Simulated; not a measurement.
A series in volume per atom on Ti₂O₃

Equation of state of a cubic crystal from periodic Kohn-Sham density functional theory without spin; pressure corrected for the finite basis. The results are calculated, by a development build.

Cell of the first row (space group Pn-3m, No. 224):
```
cell vectors (Å)
   4.6725     0.0000     0.0000
   0.0000     4.6725     0.0000
   0.0000     0.0000     4.6725
atoms (fractions of the cell vectors)
Ti  0.25000  0.25000  0.25000
Ti  0.75000  0.75000  0.25000
Ti  0.75000  0.25000  0.75000
Ti  0.25000  0.75000  0.75000
O   0.50000  0.00000  0.00000
O   0.00000  0.50000  0.00000
O   0.00000  0.00000  0.50000
O   0.50000  0.50000  0.00000
O   0.50000  0.00000  0.50000
O   0.00000  0.50000  0.50000
```

Settings of every row: formula Ti2O3; structure type cubic X2O3; functional PBE; spin treatment none; k mesh 8x8x8; occupation method fermi-dirac; occupation width 0.061225619 eV; wave cutoff 420 eV; datasets soft-1 PAW; density cutoff ratio 4.

Limits: a cubic model structure, not a phase known at ambient conditions; modest k-mesh, values are not fully converged in k.

```
row  volume per atom (Å³)  energy above lowest point (meV/atom)  pressure (GPa)
  1                10.201                                 27.83          14.522
  2                10.418                                 11.87            9.14
  3                10.635                                     ?               ?
  4                10.852                                     0          -0.051
  5                11.069                                  2.77          -3.964
  6                11.286                                 10.55          -7.482
  7                11.503                                 22.88         -10.647
```

Question: what energy above lowest point and pressure should row 3 give?

Worked fit of energy above lowest point. Take u = (V_r/V)^(2/3) − 1 with V_r = 10.96 Å³ an atom, which is twice the finite (Eulerian) strain; such expansions in the strain, on which the Birch-Murnaghan equation of state is built, carry the rest volume and the bulk modulus. The shown rows have u = 0.04901, 0.03439, 0.00662, -0.00658, -0.01935, -0.03172. Least squares give energy above lowest point = 0.713 − 210.13 × u + 15472.4 × u² + 2130 × u³ meV/atom; a parabola predicts inner rows, each left out in turn, worse (root mean square 0.044 against 0.0083 meV/atom). The rows lie off it by 0.00, 0.00, 0.00, 0.01, -0.01, 0.00. Its lowest point lies at u = 0.0068, or V = 10.85 Å³ an atom, and the curvature there gives the bulk modulus at fixed shape and fractions, B = (4/9)(1 + u)² E″(u)/V = 206 GPa. The withheld row has u = 0.02027, so the fit gives 0.713 − 210.13 × (0.02027) + 15472.4 × (0.02027)² + 2130 × (0.02027)³ = 2.83 meV/atom.

The calculation gave 2.82 meV/atom. The fit lies 0.01 meV/atom (0.036 % of the column's range) above it, one unit of the last digit.

Worked fit of pressure. Take u = (V_r/V)^(2/3) − 1 with V_r = 10.96 Å³ an atom, which is twice the finite (Eulerian) strain; such expansions in the strain, on which the Birch-Murnaghan equation of state is built, carry the rest volume and the bulk modulus. The shown rows have u = 0.04901, 0.03439, 0.00662, -0.00658, -0.01935, -0.03172. Least squares give pressure = −2.049 + 296.404 × u + 819.56 × u² + 643.6 × u³ GPa; a parabola predicts inner rows, each left out in turn, worse (root mean square 0.013 against 0.00059 GPa). All shown rows lie on it to the printed digit. The pressure vanishes at u = 0.0068, or V = 10.85 Å³ an atom, and there the bulk modulus at fixed shape and fractions is B = −V dP/dV = (2/3)(1 + u) dP/du = 206 GPa. The withheld row has u = 0.02027, so the fit gives −2.049 + 296.404 × (0.02027) + 819.56 × (0.02027)² + 643.6 × (0.02027)³ = 4.301 GPa.

The calculation gave 4.3 GPa. The fit lies 0.001 GPa (0.004 % of the column's range) above it, one unit of the last digit.
